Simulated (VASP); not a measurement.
# WS2 in VASP: a series of runs

Runs on WS2. Level: PBE. Tasks: single point.

Everything below comes from runs of VASP 6.6.1. Logs are shortened: lines on timing, memory, paths and dates and some standing lists are left out, and cuts for length are marked.

## (1) The structure

The cell holds a slab with vacuum, 6 atoms: a = 3.171 Å, b = 3.171 Å, c = 43.900 Å, α = 90.00°, β = 90.00°, γ = 120.00°.

The cell was built by a generator and needn't be a form met in nature.

## (2) Single point, PBE

File INCAR:

```
SYSTEM = WS2
ALGO = Fast
DIPOL = 0.5 0.5 0.319
EDIFF = 1E-7
ENCUT = 520
GGA = PE
IDIPOL = 3
ISIF = 2
ISMEAR = 0
LASPH = .True.
LCHARG = .False.
LDIPOL = .True.
LREAL = .False.
LWAVE = .False.
NBANDS = 35
NELM = 100
PREC = Accurate
SIGMA = 0.01
```

File KPOINTS:

```
k-points
0
Gamma
  9 9 1
  0 0 0
```

File POSCAR:

```
WS2
1.0
    3.1705406836      0.0000000000      0.0000000000
   -1.5852703418      2.7457687757      0.0000000000
    0.0000000000      0.0000000000     43.9001414432
W S
2 4
Direct
    0.3333333333      0.6666666667      0.2476688459
    0.6666666667      0.3333333333      0.3901485748
    0.6666666667      0.3333333333      0.2832453810
    0.6666666667      0.3333333333      0.2120812519
    0.0000000000      0.0000000000      0.4257296600
    0.0000000000      0.0000000000      0.3545597569
```

Potentials or basis: VASP PAW PBE potentials, release 64 (W_sv, S).

Launch:

```console
$ cat potpaw_PBE.64/W_sv/POTCAR potpaw_PBE.64/S/POTCAR > POTCAR
$ mpirun -np 1 vasp_std > vasp.out
```

OUTCAR:

```text
SYSTEM = WS2
   EDIFF = 1E-7
   ENCUT = 520
   GGA = PE
   ISIF = 2
   ISMEAR = 0
   LASPH = .True.
   LREAL = .False.
   NELM = 100
   PREC = Accurate

 ion  position               nearest neighbor table
   1  0.333  0.667  0.248-   3 2.41   3 2.41   3 2.41   4 2.41   4 2.41   4 2.41
   2  0.667  0.333  0.390-   5 2.41   5 2.41   5 2.41   6 2.41   6 2.41   6 2.41
   3  0.667  0.333  0.283-   1 2.41   1 2.41   1 2.41
   4  0.667  0.333  0.212-   1 2.41   1 2.41   1 2.41
   5  0.000  0.000  0.426-   2 2.41   2 2.41   2 2.41
   6  0.000  0.000  0.355-   2 2.41   2 2.41   2 2.41

  LATTYP: Found a hexagonal cell.
 ALAT       =     3.1705406836
 C/A-ratio  =    13.8462634056

  Lattice vectors:

 A1 = (   3.1705406836,   0.0000000000,   0.0000000000)
 A2 = (  -1.5852703418,   2.7457687757,   0.0000000000)
 A3 = (   0.0000000000,   0.0000000000,  43.9001414432)

Analysis of symmetry for initial positions (statically):
=====================================================================
 Subroutine PRICEL returns:
 Original cell was already a primitive cell.

 Routine SETGRP: Setting up the symmetry group for a
 hexagonal supercell.

 Subroutine GETGRP returns: Found  6 space group operations
 (whereof  6 operations were pure point group operations)
 out of a pool of 24 trial point group operations.

The static configuration has the point symmetry C_3v.

Analysis of symmetry for dynamics (positions and initial velocities):
=====================================================================
 Subroutine PRICEL returns:
 Original cell was already a primitive cell.

 Routine SETGRP: Setting up the symmetry group for a
 hexagonal supercell.

 Subroutine GETGRP returns: Found  6 space group operations
 (whereof  6 operations were pure point group operations)
 out of a pool of 24 trial point group operations.

The dynamic configuration has the point symmetry C_3v.

 Subroutine INISYM returns: Found  6 space group operations
 (whereof  6 operations are pure point group operations),
 and found     1 'primitive' translations

----------------------------------------------------------------------------------------

                                     Primitive cell

  volume of cell :     382.1758

  direct lattice vectors                    reciprocal lattice vectors
     3.170540684  0.000000000  0.000000000     0.315403617  0.182098363  0.000000000
    -1.585270342  2.745768776  0.000000000     0.000000000  0.364196727  0.000000000
     0.000000000  0.000000000 43.900141443     0.000000000  0.000000000  0.022778970

  length of vectors
     3.170540684  3.170540684 43.900141443     0.364196727  0.364196727  0.022778970

  position of ions in fractional coordinates (direct lattice)
     0.333333333  0.666666667  0.247668846
     0.666666667  0.333333333  0.390148575
     0.666666667  0.333333333  0.283245381
     0.666666667  0.333333333  0.212081252
     0.000000000  0.000000000  0.425729660
     0.000000000  0.000000000  0.354559757

  ion indices of the primitive-cell ions
   primitive index   ion index
                 1           1
                 2           2
                 3           3
                 4           4
                 5           5
                 6           6

----------------------------------------------------------------------------------------

 KPOINTS: k-points

Automatic generation of k-mesh.
 Grid dimensions read from file:
 generate k-points for:    9    9    1

 Generating k-lattice:

  Cartesian coordinates                     Fractional coordinates (reciprocal lattice)
     0.035044846  0.020233151  0.000000000     0.111111111  0.000000000  0.000000000
     0.000000000  0.040466303  0.000000000     0.000000000  0.111111111  0.000000000
     0.000000000  0.000000000  0.022778970     0.000000000  0.000000000  1.000000000

  Length of vectors
     0.040466303  0.040466303  0.022778970

  Shift w.r.t. Gamma in fractional coordinates (k-lattice)
     0.000000000  0.000000000  0.000000000

 Subroutine IBZKPT returns following result:
 ===========================================

 Found     12 irreducible k-points:

 Following reciprocal coordinates:
            Coordinates               Weight
  0.000000  0.000000  0.000000      1.000000
  0.111111  0.000000  0.000000      6.000000
  0.222222  0.000000  0.000000      6.000000
  0.333333  0.000000  0.000000      6.000000
  0.444444  0.000000  0.000000      6.000000
  0.111111  0.111111  0.000000      6.000000
  0.222222  0.111111  0.000000     12.000000
  0.333333  0.111111  0.000000     12.000000
  0.444444  0.111111  0.000000      6.000000
  0.222222  0.222222  0.000000      6.000000
  0.333333  0.222222  0.000000     12.000000
  0.333333  0.333333  0.000000      2.000000
   k-points           NKPTS =     12   k-points in BZ     NKDIM =     12   number of bands    NBANDS=     35
   number of dos      NEDOS =    301   number of ions     NIONS =      6
   total plane-waves  NPLWV = 193536
   dimension x,y,z NGX =    24 NGY =   24 NGZ =  336
   dimension x,y,z NGXF=    48 NGYF=   48 NGZF=  672
   ions per type =               2   4
   NGX,Y,Z   is equivalent  to a cutoff of  12.58, 12.58, 12.72 a.u.
   NGXF,Y,Z  is equivalent  to a cutoff of  25.17, 25.17, 25.45 a.u.
 SYSTEM =  WS2
   PREC   = accura    normal or accurate (medium, high low for compatibility)
   ISTART =      0    job   : 0-new  1-cont  2-samecut
   ICHARG =      2    charge: 1-file 2-atom 10-const
   ISPIN  =      1    spin polarized calculation?
   LNONCOLLINEAR =      F non collinear calculations
   LSORBIT =      F    spin-orbit coupling
   LASPH  =      T    aspherical Exc in radial PAW
   ENCUT  =  520.0 eV  38.22 Ry    6.18 a.u.   5.90  5.90 81.63*2*pi/ulx,y,z
   NELM   =    100;   NELMIN=  2; NELMDL= -5     # of ELM steps
   EDIFF  = 0.1E-06   stopping-criterion for ELM
   LREAL  =      F    real-space projection
   EDIFFG = 0.1E-05   stopping-criterion for IOM
   NSW    =      0    number of steps for IOM
   IBRION =     -1    ionic relax: 0-MD 1-quasi-New 2-CG
   NFREE  =      0    steps in history (QN), initial steepest desc. (CG)
   ISIF   =      2    stress and relaxation
   ISYM   =      2    0-nonsym 1-usesym 2-fastsym
   POTIM  = 0.5000    time-step for ionic-motion
   TEBEG  =    0.0;   TEEND  =   0.0 temperature during run
   PSTRESS=    0.0 pullay stress
   NELECT =      52.0000    total number of electrons
   NUPDOWN=      -1.0000    fix difference up-down
   EMIN   =  10.00;   EMAX   =-10.00  energy-range for DOS
   EFERMI =   0.00;   METHOD = LEGACY
   ISMEAR =     0;   SIGMA  =   0.01  broadening in eV -4-tet -1-fermi 0-gaus
   EFERMI_NEDOS =   21; number of points for ismear=-14 and -15
   IALGO  =     68    algorithm
   IMIX   =      4    mixing-type and parameters
     AMIX     =   0.40;   BMIX     =  1.00
     AMIX_MAG =   1.60;   BMIX_MAG =  1.00
  volume/ion in A,a.u.               =      63.70       429.84
  Fermi-wavevector in a.u.,A,eV,Ry     =   0.842018  1.591184  9.646461  0.708995
  Thomas-Fermi vector in A             =   1.956657
   LORBIT       =      0    0 simple, 1 ext, 2 COOP (PROOUT), +10 PAW based schemes
   GGA     = PE    functional components
   LHFCALC =     F    Hartree Fock is set to
   AEXX    =    0.0000 exact exchange contribution
   IVDW    =     0    specifies the selected vdW correction
   LEPSILON=     F    determine dielectric tensor
   LRPA    =     F    only Hartree local field effects (RPA)
 non-spin polarized calculation
 RMM-DIIS sequential band-by-band and
 Gauss-broadening in eV      SIGMA  =   0.01
  energy-cutoff  :      520.00
  volume of cell :      382.18
 maximum number of plane-waves:     10334
 NGX is ok and might be reduce to    24
   NGX = 11   NGY = 11   NGZ =163

 number of electron      51.9999995 magnetization

 dipolmoment           0.000000      0.000000     -0.002441 electrons x Angstroem

 Free energy of the ion-electron system (eV)
  ---------------------------------------------------
  ext. energy  EPLUGINS =         0.00000000
  ---------------------------------------------------
  free energy    TOTEN  =       -47.29596153 eV

  energy without entropy =      -47.29596153  energy(sigma->0) =      -47.29596153

 E-fermi :  -1.5748     XC(G=0):  -3.3147

 val. band max:       -1.8112543184   @ k =   0.0000   0.0000   0.0000
 cond. band min:      -0.3767987059   @ k =   0.3333   0.3333   0.0000
 fundamental gap:      1.4344556125
 Fermi energy:        -1.5747981842

 k-point     1 :       0.0000    0.0000    0.0000
  band No.  band energies     occupation
      1     -76.2215      2.00000
      2     -76.1720      2.00000
      3     -40.4703      2.00000
      4     -40.4207      2.00000
      5     -40.3101      2.00000
      6     -40.3101      2.00000
[... 27 lines left out ...]
     34       0.9266      0.00000
     35       2.9537      0.00000

 k-point     2 :       0.1111    0.0000    0.0000
  band No.  band energies     occupation
      1     -76.2194      2.00000
      2     -76.1699      2.00000
      3     -40.4628      2.00000
      4     -40.4132      2.00000
      5     -40.3516      2.00000
      6     -40.3197      2.00000
[... 27 lines left out ...]
     34       1.1219      0.00000
     35       3.3352      0.00000

 k-point     3 :       0.2222    0.0000    0.0000
  band No.  band energies     occupation
      1     -76.2141      2.00000
      2     -76.1646      2.00000
      3     -40.4554      2.00000
      4     -40.4438      2.00000
      5     -40.4062      2.00000
      6     -40.3942      2.00000
[... 27 lines left out ...]
     34       1.8455      0.00000
     35       4.0088      0.00000
[... 267 lines left out ...]
 k-point    11 :       0.3333    0.2222    0.0000
  band No.  band energies     occupation
      1     -76.2026      2.00000
      2     -76.1531      2.00000
      3     -40.6046      2.00000
      4     -40.5554      2.00000
      5     -40.4734      2.00000
      6     -40.4242      2.00000
[... 27 lines left out ...]
     34       3.0828      0.00000
     35       4.0962      0.00000

 k-point    12 :       0.3333    0.3333    0.0000
  band No.  band energies     occupation
      1     -76.2015      2.00000
      2     -76.1520      2.00000
      3     -40.5690      2.00000
      4     -40.5343      2.00000
      5     -40.5198      2.00000
      6     -40.4851      2.00000
[... 27 lines left out ...]
     34       3.4517      0.00000
     35       4.2482      0.00000

------------------------ aborting loop because EDIFF is reached ----------------------------------------

 vacuum level on the upper side and lower side of the slab       (xc-potential included)        -0.115        -0.065

  FORCE on cell =-STRESS in cart. coord.  units (eV):
  Direction    XX          YY          ZZ          XY          YZ          ZX
  --------------------------------------------------------------------------------------
  -------------------------------------------------------------------------------------
  Total        1.8329345      1.8329345      2.3122057     -0.0000000      0.0000000      0.0000000
  in kB        7.6841231      7.6841231      9.6933486     -0.0000000      0.0000000      0.0000000
  external PRESSURE =       8.3538649 kB  Pullay stress =       0.0000000 kB

 VOLUME and BASIS-vectors are now :
 -----------------------------------------------------------------------------
  energy-cutoff  :      520.00
  volume of cell :      382.18
      direct lattice vectors                 reciprocal lattice vectors
     3.170540684  0.000000000  0.000000000     0.315403617  0.182098363  0.000000000
    -1.585270342  2.745768776  0.000000000     0.000000000  0.364196727  0.000000000
     0.000000000  0.000000000 43.900141443     0.000000000  0.000000000  0.022778970

 POSITION                                       TOTAL-FORCE (eV/Angst)
 -----------------------------------------------------------------------------------
     -0.00000      1.83051     10.87270         0.000000     -0.000000     -0.023423
      1.58527      0.91526     17.12758         0.000000     -0.000000      0.021675
      1.58527      0.91526     12.43451        -0.000000      0.000000      0.203226
      1.58527      0.91526      9.31040        -0.000000      0.000000     -0.304798
      0.00000      0.00000     18.68959        -0.000000      0.000000      0.305174
      0.00000      0.00000     15.56522        -0.000000      0.000000     -0.201854
 -----------------------------------------------------------------------------------
    total drift:                               -0.000000      0.000000     -0.000704

  FREE ENERGIE OF THE ION-ELECTRON SYSTEM (eV)
  ---------------------------------------------------
  free  energy   TOTEN  =       -47.2959615336 eV

  energy  without entropy=      -47.2959615336  energy(sigma->0) =      -47.29596153

 vacuum level on the upper side and lower side of the slab         3.393         3.444
```

It took 3.8 min on 1 thread of AMD EPYC 9R45 (Zen 5), shared host; peak memory 0.48 GiB.

Results:

* Free energy: -47.2960 eV
* Largest force: 0.305 eV/Å
* Band gap on the k mesh: 1.43 eV, indirect (least direct gap 1.80 eV)

Forces in eV/Å, atoms in the order of the input:
```
W    0.000  0.000 -0.023
W    0.000  0.000  0.022
S    0.000  0.000  0.203
S    0.000  0.000 -0.305
S    0.000  0.000  0.305
S    0.000  0.000 -0.202
```

Caveat: spin-orbit coupling is left out, which moves the levels of the heavy elements. Expect the measured gap to be larger: semilocal functionals such as PBE lack the derivative discontinuity.

## (3) Single point, PBE

File INCAR:

```
SYSTEM = WS2
  PREC = Accurate
  ENCUT = 520
  EDIFF = 1E-6
  ISMEAR = 0
  SIGMA = 0.01
  LREAL = .False.
  LASPH = .True.
  NELM = 100
  ALGO = Fast
  ISIF = 2
  LWAVE = .False.
  LCHARG = .False.
  LDIPOL = .True.
  IDIPOL = 3
  DIPOL = 0.5 0.5 0.319
  GGA = PE
  NBANDS = 35
```

File KPOINTS:

```
regular mesh
0
Gamma
  9 9 1
  0 0 0
```

POSCAR is that of step 2.

Potentials or basis: VASP PAW PBE potentials, release 64 (W_sv, S).

Launch:

```console
$ cat potpaw_PBE.64/W_sv/POTCAR potpaw_PBE.64/S/POTCAR > POTCAR
$ mpirun -np 1 vasp_std > vasp.out
```

OUTCAR:

```text
SYSTEM = WS2
   PREC = Accurate
   ENCUT = 520
   EDIFF = 1E-6
   ISMEAR = 0
   LREAL = .False.
   LASPH = .True.
   NELM = 100
   ISIF = 2
   GGA = PE

 ion  position               nearest neighbor table
   1  0.333  0.667  0.248-   3 2.41   3 2.41   3 2.41   4 2.41   4 2.41   4 2.41
   2  0.667  0.333  0.390-   5 2.41   5 2.41   5 2.41   6 2.41   6 2.41   6 2.41
   3  0.667  0.333  0.283-   1 2.41   1 2.41   1 2.41
   4  0.667  0.333  0.212-   1 2.41   1 2.41   1 2.41
   5  0.000  0.000  0.426-   2 2.41   2 2.41   2 2.41
   6  0.000  0.000  0.355-   2 2.41   2 2.41   2 2.41

  LATTYP: Found a hexagonal cell.
 ALAT       =     3.1705406836
 C/A-ratio  =    13.8462634056

  Lattice vectors:

 A1 = (   3.1705406836,   0.0000000000,   0.0000000000)
 A2 = (  -1.5852703418,   2.7457687757,   0.0000000000)
 A3 = (   0.0000000000,   0.0000000000,  43.9001414432)

Analysis of symmetry for initial positions (statically):
=====================================================================
[... 177 lines left out ...]
 Fermi energy:        -1.5737664463

 k-point     1 :       0.0000    0.0000    0.0000
  band No.  band energies     occupation
      1     -76.2215      2.00000
      2     -76.1720      2.00000
      3     -40.4703      2.00000
      4     -40.4208      2.00000
      5     -40.3101      2.00000
      6     -40.3101      2.00000
[... 445 lines left out ...]
     34       3.4604      0.00000
     35       4.2484      0.00000

------------------------ aborting loop because EDIFF is reached ----------------------------------------

 vacuum level on the upper side and lower side of the slab       (xc-potential included)        -0.175        -0.125

  FORCE on cell =-STRESS in cart. coord.  units (eV):
  Direction    XX          YY          ZZ          XY          YZ          ZX
  --------------------------------------------------------------------------------------
  -------------------------------------------------------------------------------------
  Total        1.8325726      1.8325726      2.3124666      0.0000000      0.0000000     -0.0000000
  in kB        7.6826062      7.6826062      9.6944425      0.0000000      0.0000000     -0.0000000
  external PRESSURE =       8.3532183 kB  Pullay stress =       0.0000000 kB

 VOLUME and BASIS-vectors are now :
 -----------------------------------------------------------------------------
  energy-cutoff  :      520.00
  volume of cell :      382.18
      direct lattice vectors                 reciprocal lattice vectors
     3.170540684  0.000000000  0.000000000     0.315403617  0.182098363  0.000000000
    -1.585270342  2.745768776  0.000000000     0.000000000  0.364196727  0.000000000
     0.000000000  0.000000000 43.900141443     0.000000000  0.000000000  0.022778970

 POSITION                                       TOTAL-FORCE (eV/Angst)
 -----------------------------------------------------------------------------------
     -0.00000      1.83051     10.87270        -0.000000      0.000000     -0.023460
      1.58527      0.91526     17.12758         0.000000      0.000000      0.021692
      1.58527      0.91526     12.43451         0.000000      0.000000      0.203221
      1.58527      0.91526      9.31040        -0.000000      0.000000     -0.304897
      0.00000      0.00000     18.68959        -0.000000     -0.000000      0.305275
      0.00000      0.00000     15.56522         0.000000      0.000000     -0.201831
 -----------------------------------------------------------------------------------
    total drift:                               -0.000000      0.000000     -0.000732

  FREE ENERGIE OF THE ION-ELECTRON SYSTEM (eV)
  ---------------------------------------------------
  free  energy   TOTEN  =       -47.2959607319 eV

  energy  without entropy=      -47.2959607319  energy(sigma->0) =      -47.29596073

 vacuum level on the upper side and lower side of the slab         3.341         3.392
```

OSZICAR:

```text
N       E                     dE             d eps       ncg     rms          rms(c)
DAV:   1     0.466637814597E+03    0.46664E+03   -0.26128E+04  1040   0.120E+03
DAV:   2    -0.502055715080E+01   -0.47166E+03   -0.45765E+03  1114   0.287E+02
DAV:   3    -0.487935406439E+02   -0.43773E+02   -0.43480E+02  1071   0.857E+01
[... 17 lines left out ...]
RMM:  21    -0.472959465174E+02   -0.10443E-04   -0.48942E-07   597   0.235E-03    0.803E-04
RMM:  22    -0.472959556184E+02   -0.91011E-05   -0.35027E-07   589   0.172E-03    0.891E-04
RMM:  23    -0.472959583333E+02   -0.27149E-05   -0.48956E-08   368   0.101E-03    0.859E-04
RMM:  24    -0.472959601730E+02   -0.18397E-05   -0.47076E-08   360   0.107E-03    0.516E-04
RMM:  25    -0.472959607319E+02   -0.55889E-06   -0.89350E-09   276   0.860E-04
   1 F= -.47295961E+02 E0= -.47295961E+02  d E =0.000000E+00
```

It took 3.4 min on 1 thread of AMD EPYC 9R45 (Zen 5), shared host; peak memory 0.48 GiB.

Results:

| Property | Result |
| --- | --- |
| Free energy | -47.2960 eV |
| Largest force | 0.305 eV/Å |
| Band gap on the k mesh | 1.43 eV, indirect (least direct gap 1.80 eV) |

Forces on the atoms (eV/Å):
```
W    0.000  0.000 -0.023
W    0.000  0.000  0.022
S    0.000  0.000  0.203
S    0.000  0.000 -0.305
S    0.000  0.000  0.305
S    0.000  0.000 -0.202
```

Caveat: spin-orbit coupling is left out, which moves the levels of the heavy elements. PBE gaps usually lie below the measured ones, often by a third to a half.
